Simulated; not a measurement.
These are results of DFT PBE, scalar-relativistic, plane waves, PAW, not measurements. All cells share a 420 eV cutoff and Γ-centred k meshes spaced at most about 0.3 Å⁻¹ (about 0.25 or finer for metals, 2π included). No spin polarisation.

Each guess is relaxed in cell and atoms at zero pressure, on a coarse mesh first where it starts far from rest and then on a converged one. The steps can't lower the symmetry of the start, but it can rise. Energies are static (0 K, no zero-point motion).

Two unrelaxed guesses for Ti₂Ge₆Mo:

A.

Space group I4/mmm (No. 139). a = 3.527 Å, b = 3.527 Å, c = 26.087 Å, α = 90.00°, β = 90.00°, γ = 90.00°
| atom | site | symmetry | x | y | z |
| --- | --- | --- | --- | --- | --- |
| Ti | 4e | 4mm | 0.5000 | 0.5000 | 0.1667 |
| Ge | 4e | 4mm | 0.0000 | 0.0000 | 0.2206 |
| Ge | 4e | 4mm | 0.5000 | 0.5000 | 0.3872 |
| Ge | 4e | 4mm | 0.5000 | 0.5000 | 0.0539 |
| Mo | 2a | 4/mmm | 0.0000 | 0.0000 | 0.0000 |

B.

Space group Fmmm (No. 69). a = 4.987 Å, b = 8.696 Å, c = 14.963 Å, α = 90.00°, β = 90.00°, γ = 90.00°
| atom | site | symmetry | x | y | z |
| --- | --- | --- | --- | --- | --- |
| Ti | 8i | mm2 | 0.0000 | 0.0000 | 0.6667 |
| Ge | 16m | m.. | 0.5000 | 0.8383 | 0.6667 |
| Ge | 8h | m2m | 0.5000 | 0.8383 | 0.0000 |
| Mo | 4a | mmm | 0.0000 | 0.0000 | 0.0000 |

**Question.** Which guess leads to the lower structure, and by how much?

**Answer.** B ends lower, by 15 meV/atom. A: I4/mmm at 18.0 Å³/atom → I4/mmm at 16.0 Å³/atom; B: Fmmm at 18.0 Å³/atom → Fmmm at 16.0 Å³/atom. Counting Ge atoms around Mo and Ti (those within 1.25 times the shortest such distance or 1.15 times the sum of covalent radii), the end of A and the end of B both have Ti 10, Mo 10. End of A. Conventional cell: a = 3.347 Å, c = 25.682 Å. Ti is surrounded by 10 Ge at 2.75–2.92 Å and 4 Ti at 3.35 Å; around Ge on its first site lie 5 Ge at 2.71–2.79 Å, 4 Mo at 2.73 Å, 1 Ti at 2.88 Å and 4 Ge at 3.35 Å; Mo is surrounded by 10 Ge at 2.73–2.84 Å and 4 Mo at 3.35 Å; 2 more sites not described. End of B. Conventional cell: a = 4.743 Å, b = 8.485 Å, c = 14.285 Å. Ti has 10 Ge at 2.74–2.87 Å, 2 Ti at 3.30 Å and 2 Mo at 3.39 Å; around Ge on a site of symmetry m lie 1 Mo at 2.72 Å, 4 Ti at 2.74–2.87 Å, 5 Ge at 2.75–2.87 Å and 4 Ge at 3.34–3.41 Å; Mo has 10 Ge at 2.72–2.87 Å and 4 Ti at 3.39 Å; 1 more site not described.

Cells without such a test can be saddle points. Shaken at random and relaxed again, the end of A came back. The k mesh leaves some 4 meV/atom of noise in the energy of each metallic cell.
